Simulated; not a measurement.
# Notes on BaSrBr2F2

```
CELL_PARAMETERS angstrom
4.50141 -0.00401 -0.00474
-0.00401 4.50961 -0.00584
-0.00782 -0.00964 7.43292
ATOMIC_POSITIONS crystal
Ba 0.22445 0.26003 0.18918
Sr 0.76646 0.74053 0.80575
Br 0.23122 0.25703 0.63844
Br 0.74678 0.73906 0.34171
F 0.76565 0.28417 0.01781
F 0.23244 0.74326 0.99221
```

Single point with r2SCAN, no spin polarisation. Cutoff 500 eV, PAW datasets, 4×4×3 (shifted by 0.5, 0.5, 0.5 steps) k mesh, fermi-dirac filling (width 0.0346 eV).

Q: Is the cell too large or too small?

A: The pressure is -1.5 GPa (compression positive), so with the atoms held at these fractions the cell would first shrink; the forces are large, so a full relaxation may end otherwise. The principal stresses -2.3, -1.5, -0.5 GPa differ, so its shape would change too.

Q: Is it stable against the elements?

A: -3.34 eV an atom against the elements' usual phases (free molecules for gases, crystals otherwise, with no correction for O₂ or N₂), so it is bound against them; other compounds may still compete. Relaxing would lower it.

Q: What is the band gap?

A: The gap on the k mesh is 6.08 eV; the mesh may miss the band edges, so the true gap of this level can be smaller.

Q: Which atom feels the largest force, and which way?

A: The largest is on F5: 1.35 eV/Å, components (-0.73, -0.20, -1.12). It makes 153° with the line to a nearest neighbour, Ba1 at 2.43 Å, pointing away from it.

Q: What do density and ELF say about some of the short contacts?

A: Ba–F at 2.43 Å: least valence density 0.34 e/Å³ and ELF 0.12 there, a closed-shell (ionic or weak) contact. Sr–F at 2.51 Å: least valence density 0.21 e/Å³ and ELF 0.06 there, a closed-shell (ionic or weak) contact. F–F at 2.95 Å: least valence density 0.06 e/Å³ and ELF 0.02 there, a closed-shell (ionic or weak) contact. Both are smooth PAW fields, read partly inside the augmentation spheres.

Origin: a cell with a point defect, so it need not be a known compound. Caveats: an odd or shifted mesh can miss the band edges, so this level's true gap may be smaller.

The run behind this (6 atoms in its input) needed 37 s on 2 threads (processor not recorded). The program was a development build.
